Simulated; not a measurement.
# zincblende-structured ThSb

Level of theory: DFT, PBE, scalar-relativistic, no spin polarisation; plane waves to 420 eV with PAW datasets, Γ-centred 8×8×8 mesh, 0.05 eV Gaussian smearing; PAW files: the program's generated set soft_2.

```
CELL_PARAMETERS angstrom
0.00000 3.54165 3.54165
3.54165 0.00000 3.54165
3.54165 3.54165 0.00000
ATOMIC_POSITIONS crystal
Th 0.00000 0.00000 0.00000
Sb 0.25000 0.25000 0.25000
```

This is a trial structure; measured cells of the compound in the Crystallography Open Database are in space group Fm-3m (rock salt).

The geometry was relaxed with PBE and stays fixed; the gap of the first row includes a band path, the others are on their meshes. A negative pressure means that the level wants a smaller cell.

```
                       level  k-mesh  gap (eV)  P (GPa)  f electrons (Löwdin)  rough cost (core-min)
                         PBE   8×8×8     metal      0.0                  0.42                      –
PBE with spin–orbit coupling   8×8×8     metal      0.0                  0.39                    0.9
                      PBEsol   8×8×8     metal     -1.8                  0.42                   0.21
                         LDA   8×8×8     metal     -2.7                  0.42                   0.21
```

(1) What do the gap and the pressure become under HSE06 (6×6×6)?

(2) And under r²SCAN (8×8×8, 500 eV): gap, pressure?

Answers:

(1) Gap zero (metallic), pressure -0.6 GPa; cost about 6 core-minutes.

(2) Gap zero (metallic), pressure -0.2 GPa; cost about 26 core-seconds.

**Reading the ladder.**

To first order a pressure P at this geometry moves the equilibrium volume by ΔV/V ≈ P/B0, with B0 = 47 GPa from PBE's equation of state: r²SCAN −0.19/46.6 = −0.4 %, about 44.2 Å³/atom; PBEsol −1.78/46.6 = −3.8 %, about 42.7 Å³/atom; LDA −2.73/46.6 = −5.9 %, about 41.8 Å³/atom; HSE06 −0.63/46.6 = −1.4 %, about 43.8 Å³/atom (from 44.42). These are estimates, not relaxations.

The pressures rise from LDA over PBEsol to PBE. The gradient terms favour an uneven density and so weaken the binding; PBEsol's are smaller than PBE's, and LDA has none.

The cell is a metal with an odd number of electrons, and spin polarisation wasn't tried.

The hybrid's mesh is coarser. The hybrid's pressure is less tightly converged. Pressures are a third of the stress tensor's trace; costs are rough, on shared cores.
